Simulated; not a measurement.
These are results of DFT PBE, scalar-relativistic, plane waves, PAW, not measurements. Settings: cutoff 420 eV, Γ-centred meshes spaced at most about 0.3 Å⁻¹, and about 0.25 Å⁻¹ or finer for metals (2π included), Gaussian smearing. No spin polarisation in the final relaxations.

These are static total energies at zero pressure. All come from trial cells, and lower structures may exist.

Task: Which of these relaxed structures of Si2Sn is the lowest in energy?
A.

```cif
data_structure
_symmetry_space_group_name_H-M 'P-3m1'
_symmetry_Int_Tables_number 164
_cell_length_a 3.7812
_cell_length_b 3.7812
_cell_length_c 5.0423
_cell_angle_alpha 90.000
_cell_angle_beta 90.000
_cell_angle_gamma 120.000
_cell_volume 62.43
loop_
_atom_site_label
_atom_site_type_symbol
_atom_site_symmetry_multiplicity
_atom_site_Wyckoff_symbol
_atom_site_fract_x
_atom_site_fract_y
_atom_site_fract_z
_atom_site_occupancy
Si1 Si 2 d 0.33333 0.66667 0.60089 1
Sn1 Sn 1 a 0.00000 0.00000 0.00000 1
```

B.

```cif
data_structure
_symmetry_space_group_name_H-M 'P-3m1'
_symmetry_Int_Tables_number 164
_cell_length_a 4.1486
_cell_length_b 4.1486
_cell_length_c 10.1738
_cell_angle_alpha 90.000
_cell_angle_beta 90.000
_cell_angle_gamma 120.000
_cell_volume 151.64
loop_
_atom_site_label
_atom_site_type_symbol
_atom_site_symmetry_multiplicity
_atom_site_Wyckoff_symbol
_atom_site_fract_x
_atom_site_fract_y
_atom_site_fract_z
_atom_site_occupancy
Si1 Si 2 d 0.33333 0.66667 0.53463 1
Si2 Si 2 d 0.66667 0.33333 0.23316 1
Sn1 Sn 2 c 0.00000 0.00000 0.85969 1
```

C.

```cif
data_structure
_symmetry_space_group_name_H-M 'P-3m1'
_symmetry_Int_Tables_number 164
_cell_length_a 4.1472
_cell_length_b 4.1472
_cell_length_c 10.1985
_cell_angle_alpha 90.000
_cell_angle_beta 90.000
_cell_angle_gamma 120.000
_cell_volume 151.91
loop_
_atom_site_label
_atom_site_type_symbol
_atom_site_symmetry_multiplicity
_atom_site_Wyckoff_symbol
_atom_site_fract_x
_atom_site_fract_y
_atom_site_fract_z
_atom_site_occupancy
Si1 Si 2 c 0.00000 0.00000 0.38487 1
Si2 Si 2 d 0.33333 0.66667 0.03410 1
Sn1 Sn 2 d 0.66667 0.33333 0.70794 1
```

D.

```cif
data_structure
_symmetry_space_group_name_H-M 'P6_3/mmc'
_symmetry_Int_Tables_number 194
_cell_length_a 3.7001
_cell_length_b 3.7001
_cell_length_c 10.9386
_cell_angle_alpha 90.000
_cell_angle_beta 90.000
_cell_angle_gamma 120.000
_cell_volume 129.69
loop_
_atom_site_label
_atom_site_type_symbol
_atom_site_symmetry_multiplicity
_atom_site_Wyckoff_symbol
_atom_site_fract_x
_atom_site_fract_y
_atom_site_fract_z
_atom_site_occupancy
Si1 Si 4 f 0.33333 0.66667 0.95242 1
Sn1 Sn 2 c 0.33333 0.66667 0.25000 1
```

Result: B. It has Si and Sn ordered on diamond sites, space group P-3m1 (No. 164); the next, C, with Si and Sn ordered on diamond sites, space group P-3m1 (No. 164), lies 27 meV/atom higher. Counting Si atoms around Sn (those within 1.25 times the shortest such distance or 1.15 times the sum of covalent radii), the lowest has Sn 3 and the next has Sn 4. Even the lowest lies +0.13 eV/atom against the elements.

Cells relaxed within their symmetry can be saddle points. Some candidate types were left out of the draw beforehand, so a known form may be missing.

Time and hardware: 4 of the runs behind this (PBE cell relaxation; inputs of 3 to 6 atoms) needed 29 s to 1.8 min of wall time each, on one thread of Arm Neoverse V1. Launch command: `dft run input.yaml --threads 1 --pin off --max-ram 2560MiB --backend cpu --events-out ev --progress --plain --runs-dir out`. The hosts were shared, so the times are rough. The program was a development build.
